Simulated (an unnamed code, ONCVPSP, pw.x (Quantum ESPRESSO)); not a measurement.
**Equation-of-state test of one ONCV potential (carbon (C))**

C, optimised norm-conserving Vanderbilt (ONCV), made with ONCVPSP 4.0.1.1 (patched build) (PBE, scalar-relativistic). Core [He], reference 2s2 2p1 (charge +1). Waves: 2s: rc 1.05 bohr, ncon 4, nbas 9, qcut 7.5 1/bohr, 2 projectors, debl 1.75 Ha; 2p: rc 2.65 bohr, ncon 3, nbas 7, qcut 4.5 1/bohr, 1 projector; d scattering state at 0.25 Ha: rc 2.85 bohr, ncon 4, nbas 8, qcut 3.3 1/bohr, 2 projectors, debl 3.6 Ha. Local part: polynomial inside 0.65 bohr (lpopt 5, dvloc0 2 Ha). Core correction: Teter function, fcfact 2.5, rcfact 1.15.

Atomic tests: cutoffs needed: 21 Ha and 27 Ha (the cutoffs (Ha) at which the residual kinetic energy of the hardest occupied pseudo-wave falls to 1 and 0.1 mHa per electron); ghost test: no bound ghost flagged; GHOST(+) flagged for p at 5.9 eV, s at 294.3 eV, d at 352.5 eV; largest excitation error: +1241 meV (all-electron minus pseudo) for 2s1 2p0, out of 4 test configurations.

Crystal test: diamond C in pw.x 7.5, no spin, 13³ k-points, Fermi–Dirac smearing 0.01 Ry, cutoffs 65/260 Ry. The reference is all-electron LAPW (unnamed code) with the same functional, mesh and smearing; V0 and B0 come from Birch–Murnaghan fits to the pressures at five volumes. Errors are pseudo minus all-electron; Δ is the rms difference of the E(V) curves that follow from these fits, minima aligned, over ±6 % about the mean V0. Mesh and smearing are coarse, so the numbers serve the comparison and aren't converged zero-temperature values; the lattice is a test structure that the element need not adopt.

```tsv
V (Å³/atom)	P all-electron (GPa)	P pseudo (GPa)
5.386	26.82	-396.00
5.527	13.67	-376.79
5.669	1.97	-357.99
5.811	-8.43	-339.69
5.952	-17.68	-322.09
```

All-electron: a0 = 3.572 Å (V0 = 5.69 Å³/atom), B0 = 433.5 GPa.

Pseudopotential: converged, but broken (pressure over 100 GPa off). The pressure does not cross zero within the volumes sampled, so no fit is given. The largest radius (2.85 bohr) exceeds half the bond length (1.46 bohr), so the spheres overlap, which is one possible source of error among others. The generator flags a localised state at positive energy (p at 6 eV). The pseudo pressure rises with volume over the whole range, a mechanical instability. A pressure error of this size marks a broken potential; the numbers have no physical meaning.

Task: At the middle volume, how do free energy and pressure move when the wave cutoff is lowered (ecutrho kept at four times it)?

Result:

```
cutoff (Ry)  shift of F (meV/atom)  shift of P (GPa)
         29                 +707.9            +57.18
         39                 +360.3            +39.22
         52                 +125.9            +14.44
```

The run at the middle volume (84 k-points, 9 iterations) took about 20 s on one core of a shared host (Neoverse-N1, 64 threads, 124 GiB, load 47).
